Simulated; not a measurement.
Te2Os:

```xyz
3
Lattice="0.0000 3.3555 3.3555 3.3555 0.0000 3.3555 3.3555 3.3555 0.0000" Properties=species:S:1:pos:R:3 pbc="T T T"
Os    0.0000    0.0000    0.0000
Te    1.6777    1.6777    1.6777
Te    5.0332    5.0332    5.0332
```

The cell comes from a database or a generator and needn't be the stable form of this composition.

Base run:

- Program: an electronic-structure code
- Functional: BLYP
- Potentials or basis: built-in PAW
- Cutoff: 420 eV (not typed: the program's choice for these potentials)
- k mesh: 7 × 7 × 7
- Occupations: fermi-dirac, width 0.05 eV
- Spin: no spin polarisation

Its results: band gap on the k mesh none (metal or under the smearing width); pressure -1.0 GPa.

Q: The run is repeated on the same cell with these changes: functional from BLYP to RPBE. What comes out?

A: Band gap on the k mesh none (metal or under the smearing width); pressure -5.9 GPa.

Caveats: spin-orbit coupling is left out, which moves the levels of the heavy elements; the PAW data sets come from PBE, with cores solved anew for the run's functional, which leaves a small shift of forces and pressure.

Wall-clock times with 3 atoms in the input: RPBE band structure, 5.1 s; BLYP band structure, 7.7 s. They ran on 2 threads of Arm Neoverse V1. This isn't a like-for-like benchmark. The hosts were shared, so the times are rough. The program was a development build.
